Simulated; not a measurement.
The calculation used an electronic-structure code, DFT PBE, scalar-relativistic, plane waves, PAW. Cutoff 420 eV, Γ-centred meshes of about 0.25 Å⁻¹ or finer for metals and 0.3 Å⁻¹ for insulators (2π included), Gaussian smearing. No spin polarisation.

Temperature and zero-point effects are left out.

Two relaxed structures of SrB₃Pd₂:

1.

```xyz
6
Lattice="2.8368 -3.7768 0.0000 2.8368 3.7768 0.0000 -1.2323 0.0000 4.0555" Properties=species:S:1:pos:R:3 pbc="T T T"
Sr    2.3880    0.0000    2.9117
B     2.3742    2.9156    2.7873
B     2.3742   -2.9156    2.7873
B     4.8964    0.0000    1.4209
Pd    3.4778   -2.2947    0.8083
Pd    3.4778    2.2947    0.8083
```

2.

```xyz
6
Lattice="4.1782 0.0000 0.0000 0.0000 5.4387 0.0000 -1.0306 0.0000 4.8831" Properties=species:S:1:pos:R:3 pbc="T T T"
Sr    0.0000    2.7194    0.0000
B     0.0000    0.0000    0.0000
B     3.1396    0.0000    3.1848
B     0.0081    0.0000    1.6983
Pd    2.1223    0.0000    1.2720
Pd    1.0254    0.0000    3.6110
```

Question: Which is lower in energy, and by how much?

Answer: Cell 2 is lower, by 76 meV/atom. Cell 1 has space group Cm (No. 8), 14.5 Å³/atom and no gap on its mesh; cell 2 has space group P2/m (No. 10), 18.5 Å³/atom and no gap. Counting B atoms around Pd and Sr (those within 1.25 times the shortest such distance or 1.15 times the sum of covalent radii; a plus sign parts nearer from farther groups), cell 1 has Sr 8+1, Pd 3 and cell 2 has Sr 2+4, Pd 3+2. Cell 1 holds B–B units of three or more atoms (shortest 1.65 Å); cell 2 holds B–B chains (shortest 1.70 Å). The lower one is the more open, so pressure narrows the difference. In cell 1, Sr is surrounded by 8 B at 2.86–2.98 Å, 4 Pd at 3.02–3.11 Å, 2 Pd at 3.30 Å, 1 B at 3.50 Å, 2 Pd at 3.64 Å and 2 Pd at 3.86 Å; B on a site of symmetry 1 has 2 B at 1.65–1.72 Å, 1 Pd at 2.17 Å, 1 Pd at 2.35 Å, 3 Sr at 2.92–2.98 Å, 1 Pd at 3.00 Å and 1 Pd at 3.13 Å; Pd is surrounded by 2 B at 2.14–2.17 Å, 1 B at 2.35 Å, 1 B at 2.77 Å, 3 Pd at 2.95–2.96 Å, 1 B at 3.00 Å, 2 Sr at 3.02–3.11 Å, 2 B at 3.13–3.26 Å, 1 Sr at 3.30 Å, 1 Sr at 3.64 Å, 2 B at 3.70–3.75 Å and 1 Sr at 3.86 Å; 1 more site not described. In cell 2, around Sr lie 2 B at 2.72 Å, 4 B at 3.21 Å and 8 Pd at 3.64–3.68 Å; B on a site of symmetry 2/m has 2 B at 1.70 Å, 4 Pd at 2.42–2.47 Å and 2 Sr at 2.72 Å; around Pd lie 3 B at 2.11–2.17 Å, 2 B at 2.42–2.47 Å, 2 Pd at 2.54–2.58 Å, 4 B at 3.61–3.75 Å and 4 Sr at 3.64–3.68 Å; 1 more site not described. Both come from trial cells of a structure search, whose lowest cell (Cmmm, 12.6 Å³/atom) lies 55 meV/atom below the lower of the two.

Trial moments fell under 0.15 μB along the way in Cm and P2/m; another start might hold them. Cells relaxed within their symmetry can be saddle points. Some candidate types were left out of the draw beforehand, so a known form may be missing.

Wall times with 6 atoms in the input, where recorded: PBE single point (2 runs), 22 to 41 s each; PBE cell relaxation (3 runs), 57 s to 5.8 min each. They ran on one thread of Arm Neoverse V2. Launch command: `dft run input.yaml --threads 1 --pin off --max-ram 2560MiB --backend cpu --events-out ev --progress --plain --runs-dir out`. Each time covers all that its run computed. The hosts were shared with other jobs. The program was a development build.
